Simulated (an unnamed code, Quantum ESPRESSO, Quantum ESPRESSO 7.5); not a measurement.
## Work function of K(100), 5 layers, one monolayer of S on hollow sites

Aim: the work function of each face of K(100), 5 layers, one monolayer of S on hollow sites, and how it moves with functional, pseudopotentials and boundary condition.

Program: Quantum ESPRESSO 7.5. Level of theory: plane-wave DFT, PBE, GBRV ultrasoft pseudopotentials (geometry and cross-check by the unnamed code with PAW datasets; geometry under PBE). Results are calculated unless marked as measured.

Most raw output is cut from this account.

**1. The structure**

The cell holds 6 atoms: 5 K and 1 S. Cell: a = 5.230 Å, b = 5.230 Å, c = 29.460 Å, α = 90.0°, β = 90.0°, γ = 90.0°. It derives from K. Vacuum lies along c.

This run has no spin polarisation although its electron count is odd. A spin-polarised state was not tried and may lie lower.

**2. Relaxation with the unnamed code**

A relaxation in the unnamed code fixes the structure of this slab for the runs on it.

Input file input.yaml:

```yaml
crystal:
  lattice:
    - [5.23, 0.0, 0.0]
    - [0.0, 5.23, 0.0]
    - [0.0, 0.0, 29.46]
  atoms:
    - { symbol: K, position: [0.0, 0.0, 0.2817379498] }
    - { symbol: K, position: [0.5, 0.5, 0.3705023761] }
    - { symbol: K, position: [0.0, 0.0, 0.4592668024] }
    - { symbol: K, position: [0.5, 0.5, 0.5480312288] }
    - { symbol: K, position: [0.0, 0.0, 0.6367956551] }
    - { symbol: S, position: [0.5, 0.5, 0.660797922] }
kpoints:
  mp_grid: { grid: [4, 4, 1] }
hamiltonian:
  xc: pbe
scf:
  occupations: { method: fermi_dirac, width: 0.1 }
  convergence: { dr2_threshold: 1.0e-08 }
efield:
  axis: 3
  dipole_correction: true
  ramp_position: 0.97
  ramp_width: 0.04
relax:
  f_tol: 0.01
  constraints: [{ sites: [0, 1, 2] }]
output:
  write_potential: true
  write_density: true
  volumetric_format: npy
```

Launch:

```sh
dft run input.yaml --threads 4 --pin off --max-ram 8192MiB --backend cpu --events-out ev --progress --plain --runs-dir out
```

Elapsed: 28 s, on 4 threads of Arm Neoverse V1, shared host; peak memory 0.92 GiB.

The steps of the relaxation:

```tsv
step	energy less that of the first step (eV)	largest force component (eV/Å)
1	0.0000	1.3008
2	-0.2988	1.0947
3	-0.4641	0.9089
4	-0.6536	0.2485
5	-0.6856	0.0617
6	-0.6931	0.0379
7	-0.6981	0.0092
8	-0.6991	0.0111
9	-0.6992	0.0042
```

Forces are held to the 8 operations that the run works with; a distortion that breaks them can't arise in this run.

The atoms that moved most (Å):

```tsv
atom	dx	dy	dz	length
K5	0.000	0.000	1.182	1.182
K4	0.000	0.000	0.506	0.506
S6	0.000	0.000	0.014	0.014
```

Final coordinates:

```cif
data_structure
_symmetry_space_group_name_H-M 'P 1'
_symmetry_Int_Tables_number 1
_cell_length_a 5.2300
_cell_length_b 5.2300
_cell_length_c 29.4600
_cell_angle_alpha 90.000
_cell_angle_beta 90.000
_cell_angle_gamma 90.000
_cell_volume 805.82
loop_
_atom_site_label
_atom_site_type_symbol
_atom_site_fract_x
_atom_site_fract_y
_atom_site_fract_z
_atom_site_occupancy
K1 K 0.00000 0.00000 0.28174 1
K2 K 0.50000 0.50000 0.37050 1
K3 K 0.00000 0.00000 0.45927 1
K4 K 0.50000 0.50000 0.56521 1
K5 K 0.00000 0.00000 0.67693 1
S6 S 0.50000 0.50000 0.66128 1
```

The relaxation lowers the energy by 117 meV an atom. Held were the atoms numbered 1, 2 and 3; the forces quoted are those on the free ones.

Numbers from this step:

* free energy: -8592.0652 eV
* energy at zero smearing: -8591.9661 eV
* smearing term TS: 0.1982 eV
* Fermi energy: -0.9343 eV
* symmetry operations: 8
* work function of the upper face: 3.975 eV
* work function of the lower face: 2.225 eV
* dipole along the normal: -0.2646 e·Å

**3. SCF with pw.x**

The two faces differ, so the slab has a dipole. tefield with eamp = 0 and dipfield cancel the false field of the periodic images; the ramp (emaxpos, eopreg) must lie in the vacuum. pw.x drops all symmetry for this, which costs k-points.

Level of this step: plane-wave DFT, PBE, GBRV ultrasoft pseudopotentials (Quantum ESPRESSO 7.5).

Input file scf.in:

```
&control
  prefix = 'scf'
  outdir = './out'
  pseudo_dir = './pseudo'
  calculation = 'scf'
  tprnfor = .true.
  tefield = .true.
  dipfield = .true.
/
&system
  ibrav = 0
  nat = 6
  ntyp = 2
  ecutwfc = 40
  ecutrho = 200
  occupations = 'smearing'
  smearing = 'mv'
  degauss = 0.02
  edir = 3
  emaxpos = 0.97
  eopreg = 0.04
  eamp = 0.0
/
&electrons
  conv_thr = 1e-07
  mixing_beta = 0.4
  electron_maxstep = 120
  mixing_mode = 'local-TF'
/
ATOMIC_SPECIES
  K   39.0983  k_pbe_v1.4.uspp.F.UPF
  S   32.0600  s_pbe_v1.4.uspp.F.UPF
CELL_PARAMETERS angstrom
  5.23000000000000 0.00000000000000 0.00000000000000
  0.00000000000000 5.23000000000000 0.00000000000000
  0.00000000000000 0.00000000000000 29.46000000000000
ATOMIC_POSITIONS crystal
  K   0.000000000000 0.000000000000 0.281737949800
  K   0.500000000000 0.500000000000 0.370502376100
  K   0.000000000000 0.000000000000 0.459266802400
  K   0.500000000000 0.500000000000 0.565214142509
  K   0.000000000000 0.000000000000 0.676925111756
  S   0.500000000000 0.500000000000 0.661280748658
K_POINTS automatic
  4 4 1 0 0 0
```

Launch:

```sh
OMP_NUM_THREADS=1 mpirun -n 4 pw.x -nk 1 -in scf.in > scf.out
```

Numbers from this step:

* free energy: -4205.6024 eV
* Fermi energy: -0.9665 eV
* dipole along the normal: -0.2835 e·Å

The run needed 27 iterations to bring the estimated error under 1e-07 Ry; the largest force on any atom, held or free, is 0.03 eV/Å.

**4. Potential by pp.x**

The vacuum level is read from the electrostatic potential (plot_num = 11), averaged over planes.

Input file pot.in:

```
&inputpp
  prefix = 'scf'
  outdir = './out'
  filplot = 'pot.dat'
  plot_num = 11
/
```

Launch:

```sh
OMP_NUM_THREADS=1 mpirun -n 4 pp.x -in pot.in > pot.out
```

Numbers from this step:

| Item | Value |
| --- | --- |
| work function of the upper face | 4.096 eV |
| slope of the potential above | 5.20e-5 eV/Å |
| upper vacuum line continued to the top atoms, over the Fermi level | 4.096 eV |
| work function of the lower face | 2.219 eV |
| slope of the potential below | -0.002173 eV/Å |
| lower vacuum line continued to the bottom atoms, over the Fermi level | 2.207 eV |

The potential energy, planar mean oscillates, so the rows of the table below give means over windows of 1 Å about each position, cut where the curve ends. Its maxima inside the range that stand out by 2 % of the span (Å: eV): 9.7: 0.971, 12.2: 0.961, 15.1: 1.35, 18.3: 3.71, 28.5: 4.10. Its minima: 8.3: -4.90, 10.9: -4.71, 13.6: -4.66, 16.7: -4.60, 19.8: -5.74.

Electrostatic potential energy of an electron, with the sawtooth; zero at the Fermi level. The potential energy, planar mean by z; means over each step:

z (Å), potential energy, planar mean (eV) and a bar from the least value:
```
        0       2.36 #######################
        1       2.22 #######################
        2       2.22 #######################
        3       2.22 #######################
        4       2.21 ######################
        5       2.17 ######################
        6       1.99 ######################
        7       1.23 ###################
        8      -2.92 ##
        9      -0.82 ##########
       10       0.18 ##############
       11      -3.39 
       12       0.57 ################
       13      -1.63 #######
       14      -1.87 ######
       15       1.23 ###################
       16      -0.98 ##########
       17      -2.09 #####
       18       3.08 ##########################
       19       0.30 ###############
       20      -3.42 
       21       3.22 ###########################
       22       4.04 ##############################
       23       4.09 ##############################
       24       4.10 ##############################
       25       4.10 ##############################
       26       4.10 ##############################
       27       4.10 ##############################
       28       4.10 ##############################
       29       3.54 ############################
```

Electrostatic potential energy in the ca plane at fractional y = 0.500, with atoms of K and S within 0.2 Å of it. With pseudopotentials it is smooth inside the atoms' cores, unlike the true potential.

Ten even steps from '0' (-68 eV) to '9' (6 eV), each cell a mean:
```
99999999999999999999999999999999999999999999
99999999999999999999999999999999999999999999
99999999999999999999999999999999999999999999
98888999999999999888999999999999999999999999
87667899999999998766899998779999999999999999
85114789999999987411589973137999999999999999
72001689999999986100289960005999999999999999
73002789999999987200489972016999999999999999
87446899999999998644789986468999999999999999
98888899999999998888899999999999999999999999
99999999999999999999999999999999999999999999
99999999999999999999999999999999999999999999
99999999999999999999999999999999999999999999
99999999999999999999999999999999999999999999
```
Columns run along c (16.0 Å, from fractional 0.34 to 0.88 of the cell; values clipped at the 3rd and 97th percentile), rows up along a (5.2 Å). Atoms in or near the plane, at fractional coordinates: K at (0.37, 0.50), K at (0.57, 0.50), S at (0.66, 0.50).

The vacuum is flat to 2.2 meV/Å, so its level is well defined. Inside the slab the curve depends on the local part of the pseudopotentials; only the vacuum level has a meaning of its own.

**5. Macroscopic average**

A running mean over one period damps the atomic wiggles and leaves the mean of this pseudopotential's potential.

Input file avg.in:

```
1
pot.dat
1.0
451
3
4.9416338159
```

Launch:

```sh
OMP_NUM_THREADS=1 average.x < avg.in > avg.out
```

Read from the output:

```
average.x's running mean inside the slab, on the run's own zero                  : -2.113 eV
mean potential by an exact Fourier window inside the slab, on the run's own zero : -2.113 eV
```

The potential energy (planar mean) oscillates, so the rows of the table below give means over windows of 1 Å about each position, cut where the curve ends. Its maxima inside the range that stand out by 2 % of the span (Å: eV): 9.6: 0.972, 12.2: 0.962, 15.0: 1.36, 18.4: 3.72, 28.5: 4.10. Its minima: 8.3: -4.91, 10.9: -4.71, 13.6: -4.65, 16.7: -4.64, 19.7: -5.75.

Electrostatic potential energy of an electron, with the sawtooth; zero at the Fermi level; window 2.6150 Å. The potential energy by z; means over each step:

```tsv
z (Å)	planar mean (eV)	running mean (eV)
0	2.36	2.77
1	2.22	2.36
2	2.22	2.22
3	2.22	2.22
4	2.21	2.20
5	2.17	2.13
6	1.99	1.82
7	1.23	0.303
8	-2.93	-1.11
9	-0.814	-1.23
10	0.190	-1.17
11	-3.40	-1.15
12	0.576	-1.16
13	-1.63	-1.14
14	-1.87	-0.956
15	1.23	-0.195
16	-0.971	-0.761
17	-2.10	-0.293
18	3.08	0.905
19	0.315	-0.0694
20	-3.44	-0.412
21	3.23	1.57
22	4.04	3.81
23	4.09	4.08
24	4.10	4.09
25	4.10	4.10
26	4.10	4.10
27	4.10	4.09
28	4.10	3.91
29	3.50	3.32
```

Where the running mean is not flat inside, average.x's window, rounded to the grid, doesn't match the spacings there.

**6. Valence density**

The density shows how far the electrons spill into the vacuum.

Input file rho.in:

```
&inputpp
  prefix = 'scf'
  outdir = './out'
  filplot = 'rho.dat'
  plot_num = 0
/
```

Launch:

```sh
OMP_NUM_THREADS=1 mpirun -n 4 pp.x -in rho.in > rho.out
```

Read from the output:

```
electrons by integration : 51.00 e
```

The valence density, planar mean oscillates, so the rows of the table below give means over windows of 2.88 Å about each position, cut where the curve ends. Its maxima inside the range that stand out by 2 % of the span (Å: e/Å³): 8.3: 0.251, 10.9: 0.253, 13.6: 0.252, 16.7: 0.245, 19.8: 0.372. Its minima: 9.6: 0.0259, 12.2: 0.0246, 15.1: 0.0146, 17.8: 0.0249.

Mean over planes. Valence density, planar mean against z; means over each step:

```tsv
z (Å)	valence density, planar mean (e/Å³)
1.44	4.5e-6
4.32	4.3e-4
7.20	0.0849
10.08	0.130
12.96	0.121
15.84	0.105
18.72	0.157
21.60	0.0482
24.48	1.9e-5
```

Valence density in the ca plane at fractional y = 0.500, with atoms of K and S within 0.2 Å of it. It is the smooth field of the valence electrons, not physical close to the nuclei.

Values in e/Å³, 8 rows by 16 columns, each cell a mean:
```
0.0 0.0 0.0 0.0 0.0 0.0 0.0 0.0 0.0 0.0 0.0 0.0 0.0 0.0 0.0 0.0
0.0 0.0 0.0 0.0 0.0 0.0 0.0 0.0 0.0 0.1 0.1 0.0 0.0 0.0 0.0 0.0
0.4 0.7 0.0 0.0 0.0 0.1 0.7 0.4 0.2 0.6 0.3 0.0 0.0 0.0 0.0 0.0
1.9 2.5 0.1 0.0 0.0 0.2 2.5 1.8 0.4 0.9 0.7 0.0 0.0 0.0 0.0 0.0
1.5 2.2 0.1 0.0 0.0 0.1 2.2 1.4 0.4 0.9 0.6 0.0 0.0 0.0 0.0 0.0
0.2 0.3 0.0 0.0 0.0 0.0 0.3 0.2 0.1 0.4 0.2 0.0 0.0 0.0 0.0 0.0
0.0 0.0 0.0 0.0 0.0 0.0 0.0 0.0 0.0 0.1 0.0 0.0 0.0 0.0 0.0 0.0
0.0 0.0 0.0 0.0 0.0 0.0 0.0 0.0 0.0 0.0 0.0 0.0 0.0 0.0 0.0 0.0
```
Columns run along c (16.0 Å, from fractional 0.34 to 0.88 of the cell), rows up along a (5.2 Å). Atoms in or near the plane, at fractional coordinates: K at (0.37, 0.50), K at (0.57, 0.50), S at (0.66, 0.50).

The density integrates to 51.000 electrons, as the 51 of the input ask.

**7. Projections on atomic orbitals**

Projections on atomic orbitals tell which layers and orbitals hold the states near the zero of energy.

Input file pdos.in:

```
&projwfc
  prefix = 'scf'
  outdir = './out'
  filpdos = 'pdos'
  Emin = -8.966
  Emax = 3.034
  DeltaE = 0.1
  ngauss = 0
  degauss = 0.01
/
```

Launch:

```sh
OMP_NUM_THREADS=1 mpirun -n 4 projwfc.x -in pdos.in > pdos.out
```

Read from the output:

- spilling of the projection: 0.0021

Projected DOS an atom over height of the atomic layer and energy from the Fermi level. Columns are the atomic layers from the bottom up.

Values in states/eV, 22 rows by 6 columns, each cell a mean:
```
0.8 1.2 0.7 0.3 0.0 0.0
1.6 0.6 1.3 0.7 0.2 0.0
0.8 0.6 0.7 0.3 0.9 0.0
0.9 1.1 0.9 0.6 8.0 0.5
0.5 0.4 0.4 0.6 3.1 0.5
0.4 0.5 0.4 0.2 0.1 0.0
0.3 0.4 0.3 0.1 0.0 0.0
0.1 0.1 0.1 0.0 0.0 0.0
0.0 0.0 0.0 0.0 0.0 0.0
0.0 0.0 0.0 0.0 0.0 0.0
0.0 0.0 0.0 0.0 0.0 0.0
0.0 0.0 0.0 0.0 0.0 0.0
0.0 0.0 0.0 0.0 0.0 0.0
0.0 0.0 0.0 0.0 0.0 0.0
0.0 0.0 0.0 0.0 0.0 0.0
0.0 0.0 0.0 0.0 0.0 0.0
0.0 0.0 0.0 0.0 0.0 0.0
0.0 0.0 0.0 0.0 0.0 0.0
0.0 0.0 0.0 0.0 0.0 0.0
0.0 0.0 0.0 0.0 0.0 0.0
0.0 0.0 0.0 0.0 0.0 0.0
0.0 0.0 0.0 0.0 0.0 0.0
```
Columns: height of the atomic layer (Å) from 8.3 to 19.9 (not evenly spaced); rows upwards: energy from the Fermi level (eV) from -8.00 to 1.20.

The atomic orbitals miss 0.2 % of the occupied states; for empty states the projections can miss much more.

**8. Ground state: open boundaries by the effective screening medium**

Open boundaries by another road: assume_isolated = 'esm' with bc1, the slab centred on z = 0.

Input file esm.in:

```
&control
  prefix = 'esm'
  outdir = './out'
  pseudo_dir = './pseudo'
  calculation = 'scf'
  tprnfor = .true.
/
&system
  ibrav = 0
  nat = 6
  ntyp = 2
  ecutwfc = 40
  ecutrho = 200
  occupations = 'smearing'
  smearing = 'mv'
  degauss = 0.02
  assume_isolated = 'esm'
  esm_bc = 'bc1'
/
&electrons
  conv_thr = 1e-07
  mixing_beta = 0.4
  electron_maxstep = 120
  mixing_mode = 'local-TF'
/
ATOMIC_SPECIES
  K   39.0983  k_pbe_v1.4.uspp.F.UPF
  S   32.0600  s_pbe_v1.4.uspp.F.UPF
CELL_PARAMETERS angstrom
  5.23000000000000 0.00000000000000 0.00000000000000
  0.00000000000000 5.23000000000000 0.00000000000000
  0.00000000000000 0.00000000000000 29.46000000000000
ATOMIC_POSITIONS crystal
  K   0.000000000000 0.000000000000 -0.197593580978
  K   0.500000000000 0.500000000000 -0.108829154678
  K   0.000000000000 0.000000000000 -0.020064728378
  K   0.500000000000 0.500000000000 0.085882611731
  K   0.000000000000 0.000000000000 0.197593580978
  S   0.500000000000 0.500000000000 0.181949217880
K_POINTS automatic
  4 4 1 0 0 0
```

Launch:

```sh
OMP_NUM_THREADS=1 mpirun -n 4 pw.x -nk 1 -in esm.in > esm.out
```

Numbers from this step:

```
Fermi energy                                                   : -3.161 eV
vacuum line at the lower end of the cell, over the Fermi level : 2.226 eV
vacuum line at the upper end of the cell, over the Fermi level : 4.096 eV
```

The potential energy, planar mean oscillates, so the rows of the table below give means over windows of 1 Å about each position, cut where the curve ends. Its maxima inside the range that stand out by 2 % of the span (Å: eV): -4.5: 0.979, -2.0: 0.959, 0.9: 1.36, 4.3: 3.71. Its minima: -5.9: -4.86, -3.2: -4.70, -0.6: -4.70, 2.5: -4.64, 5.6: -5.77.

Electrostatic potential energy of an electron; zero at the Fermi level. Table of potential energy, planar mean by z; means over each step:

```tsv
z (Å)	potential energy, planar mean (eV)
-14	2.23
-13	2.23
-12	2.23
-11	2.22
-10	2.21
-9	2.16
-8	1.95
-7	1.01
-6	-3.35
-5	-0.255
-4	-0.272
-3	-3.10
-2	0.711
-1	-2.27
0	-1.18
1	1.23
2	-1.63
3	-1.33
4	3.26
5	-0.722
6	-2.60
7	3.49
8	4.05
9	4.09
10	4.10
11	4.10
12	4.10
13	4.10
14	4.10
```

The vacuum levels are read from the outermost 0.7 Å of the cell on either side.

The run needed 38 iterations to bring the estimated error under 1e-07 Ry; the largest force on any atom, held or free, is 0.03 eV/Å.

The upper level is 4.096 eV against 4.096 eV from the periodic run.

**9. SCF with pw.x: RPBE, GBRV ultrasoft**

The geometry stays; functional or pseudopotentials change.

Level of this step: plane-wave DFT, RPBE, GBRV ultrasoft pseudopotentials made under PBE (Quantum ESPRESSO 7.5). input_dft overrides the functional of the files.

gbrv-rpbe.in, as its differences from the input of step 8:

```diff
@@ -1,3 +1,3 @@
 &control
-  prefix = 'esm'
+  prefix = 'gbrv-rpbe'
   outdir = './out'
@@ -13,2 +13,3 @@
   ecutrho = 200
+  input_dft = 'rpbe'
   occupations = 'smearing'
```

Launch:

```sh
OMP_NUM_THREADS=1 mpirun -n 4 pw.x -nk 1 -in gbrv-rpbe.in > gbrv-rpbe.out
```

This step gave:

```
free energy                                                    : -4210.1204 eV
Fermi energy                                                   : -3.076 eV
vacuum line at the lower end of the cell, over the Fermi level : 2.145 eV
vacuum line at the upper end of the cell, over the Fermi level : 4.007 eV
```

The potential energy, planar mean oscillates, so the rows of the table below give means over windows of 1 Å about each position, cut where the curve ends. Its maxima inside the range that stand out by 2 % of the span (Å: eV): -4.5: 0.843, -2.0: 0.824, 0.9: 1.23, 4.3: 3.57. Its minima: -5.9: -4.96, -3.2: -4.81, -0.6: -4.80, 2.5: -4.79, 5.6: -5.85.

Electrostatic potential energy of an electron; zero at the Fermi level. The potential energy, planar mean by z; means over each step:

z (Å), potential energy, planar mean (eV) and a bar from the least value:
```
      -14       2.14 #######################
      -13       2.14 #######################
      -12       2.14 #######################
      -11       2.14 ######################
      -10       2.13 ######################
       -9       2.08 ######################
       -8       1.86 #####################
       -7       0.92 ##################
       -6      -3.45 
       -5      -0.38 ############
       -4      -0.40 ############
       -3      -3.21 #
       -2       0.58 ################
       -1      -2.38 ####
        0      -1.29 #########
        1       1.10 ##################
        2      -1.77 #######
        3      -1.49 ########
        4       3.11 ##########################
        5      -0.82 ###########
        6      -2.69 ###
        7       3.39 ############################
        8       3.96 ##############################
        9       4.00 ##############################
       10       4.01 ##############################
       11       4.01 ##############################
       12       4.01 ##############################
       13       4.01 ##############################
       14       4.01 ##############################
```

The upper face goes from 4.096 eV (PBE, GBRV) to 4.007 eV, a change of -0.089 eV.

**10. SCF with pw.x: LDA, GBRV ultrasoft**

Level of this step: plane-wave DFT, LDA, GBRV ultrasoft pseudopotentials (Quantum ESPRESSO 7.5).

gbrv-lda.in, as its differences from the input of step 9:

```diff
@@ -1,3 +1,3 @@
 &control
-  prefix = 'gbrv-rpbe'
+  prefix = 'gbrv-lda'
   outdir = './out'
@@ -13,3 +13,2 @@
   ecutrho = 200
-  input_dft = 'rpbe'
   occupations = 'smearing'
@@ -27,4 +26,4 @@
 ATOMIC_SPECIES
-  K   39.0983  k_pbe_v1.4.uspp.F.UPF
-  S   32.0600  s_pbe_v1.4.uspp.F.UPF
+  K   39.0983  k_lda_v1.4.uspp.F.UPF
+  S   32.0600  s_lda_v1.4.uspp.F.UPF
 CELL_PARAMETERS angstrom
```

Launch:

```sh
OMP_NUM_THREADS=1 mpirun -n 4 pw.x -nk 1 -in gbrv-lda.in > gbrv-lda.out
```

This step gave:

- free energy: -4203.2405 eV
- Fermi energy: -3.344 eV
- vacuum line at the lower end of the cell, over the Fermi level: 2.361 eV
- vacuum line at the upper end of the cell, over the Fermi level: 4.327 eV

The potential energy, planar mean oscillates, so the rows of the table below give means over windows of 1 Å about each position, cut where the curve ends. Its maxima inside the range that stand out by 2 % of the span (Å: eV): -4.5: 1.20, -2.0: 1.18, 0.9: 1.57, 4.3: 3.97. Its minima: -5.9: -4.67, -3.2: -4.49, -0.6: -4.50, 2.5: -4.37, 5.6: -5.60.

Electrostatic potential energy of an electron; zero at the Fermi level. Table of potential energy, planar mean by z; means over each step:

```tsv
z (Å)	potential energy, planar mean (eV)
-14	2.36
-13	2.36
-12	2.36
-11	2.36
-10	2.35
-9	2.30
-8	2.09
-7	1.17
-6	-3.17
-5	-0.0510
-4	-0.0646
-3	-2.89
-2	0.928
-1	-2.08
0	-0.996
1	1.44
2	-1.39
3	-1.05
4	3.54
5	-0.548
6	-2.41
7	3.72
8	4.28
9	4.32
10	4.33
11	4.33
12	4.33
13	4.33
14	4.33
```

The upper face goes from 4.096 eV (PBE, GBRV) to 4.327 eV, a change of +0.231 eV.

(Part 1 of 2 ends here.)

[Logs are printed without paths, hosts, clocks, repeated set-up lines and the standing remarks that a program may print on its own settings, such as how far it seeks lower states.]

[Hosts, paths, dates, database ids (printed as entryN), source tags and the programs' standing remarks are cut or masked in the printed files.]

[Maps of the electrostatic potential energy from the unnamed code leave out the sawtooth potential of an applied field or a dipole correction, so their vacuum need not be flat; planar profiles and work functions include it.]
